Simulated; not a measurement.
# Charge transition levels of I started on an O site in cubic perovskite BaZrO3

Supercell of 40 atoms (a = 8.362 Å, b = 8.362 Å, c = 8.362 Å, α = 90.00°, β = 90.00°, γ = 90.00°), the single k point (¼, ¼, ¼) without its symmetry partners, the program with PAW and plane waves, without spin–orbit coupling. Each charge state was relaxed with PBEsol; other functionals are single points on PBEsol atoms; where several starts ran, each row takes the lowest. The valence top and gap of the host come from its small cell on a dense mesh, with the band extrema sought between the mesh points, lined up by the mean potential. Energies hold the monopole and alignment terms (assumed dielectric constant 40) and put the Fermi level at the host's valence top.

PBEsol (host gap 3.17 eV):

```tsv
charge	energy less that of q = +1 (eV)	moment (μB)	nearest atoms to the placed atom or the middle of the vacant sites (Å)
+1	0.000	0 (no spin)	Zr 2.57, Zr 2.57, Ba 2.98, O 3.01, O 3.03, Ba 3.05
0*	3.706	1.0	Zr 2.63, Zr 2.63, Ba 3.02, O 3.03, O 3.03, Ba 3.04
```

(1) Where do the PBEsol transition levels lie? A level (q/q′) is [E(q′) − E(q)]/(q − q′).

HSE06 (host gap 4.74 eV):

| charge | energy less that of q = +1 (eV) | moment (μB) | nearest atoms to the placed atom or the middle of the vacant sites (Å) |
| --- | --- | --- | --- |
| +1 | 0.000 | 0 (no spin) | Zr 2.57, Zr 2.57, Ba 2.98, O 3.01, O 3.03, Ba 3.05 |
| 0 | 4.731 | 1.0 | Zr 2.63, Zr 2.63, Ba 3.02, O 3.03, O 3.03, Ba 3.04 |

(2) Where do the HSE06 transition levels lie? A level (q/q′) is [E(q′) − E(q)]/(q − q′).

(3) By HSE06 the formation energies against the elements at the valence top are 5.44 eV (q = +1), 10.17 eV (q = 0). Which of these states is stable with the Fermi level 3.56 eV above the valence top?

* the charge sits partly or wholly in a band of the host, so this cell can't place a level with this state, and a match or miss with it says little.

A level within a few tenths of an eV of an edge may be shallow, or near the edge only because that functional's gap is too small. A cell of this size at one k point can't place a shallow carrier.

Semilocal functionals tend to spread a hole or an electron that a hybrid traps, and a hybrid on PBEsol atoms lacks the distortion that traps it.

The ideal cubic host may itself distort around the defect, which enters these energies.

By PBEsol the host's top filled band at this k point lies 0.17 eV below the valence top and its lowest empty band 0.67 eV above the conduction edge. A charge in those bands shifts the levels by as much, and the point-charge term doesn't apply to it.

A level outside the gap means that one of its two charge states isn't stable for a Fermi level in the gap, in this cell.

## Answers

(1) Among the charges computed, from the valence top: (+1/0) at 3.71 eV (with a starred state), above the gap.

(2) Among the charges computed, from the valence top: (+1/0) at 4.73 eV.

(3) E(q) + q·E_F gives 9.00 eV (q = +1), 10.17 eV (q = 0), so q = +1 (charges beyond the list could lie lower).

Iodine on the oxygen site is best read as iodide replacing oxide, which leaves the site with one positive charge. With its 5p shell filled, iodide has no low-lying orbital for another electron, so the electron added in the neutral state probably goes largely into Zr 4d states. This accounts for the preference for +1 over neutral through most of the HSE06 gap, but the level at 4.73 eV lies too close to the conduction edge to tell a shallow donor from a weakly bound electron.

The high formation energy, 5.44 eV for +1 even at the valence top, fits the size mismatch and the loss of strong Zr–O bonding. Iodide is much larger than oxide, and the two nearest Zr atoms, at 2.57 Å, are pushed well beyond a normal Zr–O distance yet remain close for a Zr–I bond, which suggests a strongly compressed site. Because the energies refer to the elements, oxygen-poor conditions would lower the cost of substitution without moving the transition level.

Wall time of the runs: PBEsol single point (7 runs), 1.1 to 50 s each on 2 to 8 threads, plus one NVIDIA GB300 GPU for one of the runs; HSE06 single point (9 runs), 3.9 s to 14 min each on 2 to 8 threads, plus one NVIDIA GB300 or H100 GPU for 3 of the runs; PBEsol relaxation (2 runs, 40 atoms), 39 s to 2.4 min each on one NVIDIA H100 GPU, with 2 threads. They ran on 2 to 8 threads of various AMD EPYC, Arm Neoverse and Intel Xeon processors (where recorded), plus one NVIDIA GB300 or H100 GPU for 6 of the runs. This isn't a like-for-like benchmark. Some machines were shared with other jobs. The program was a development build.
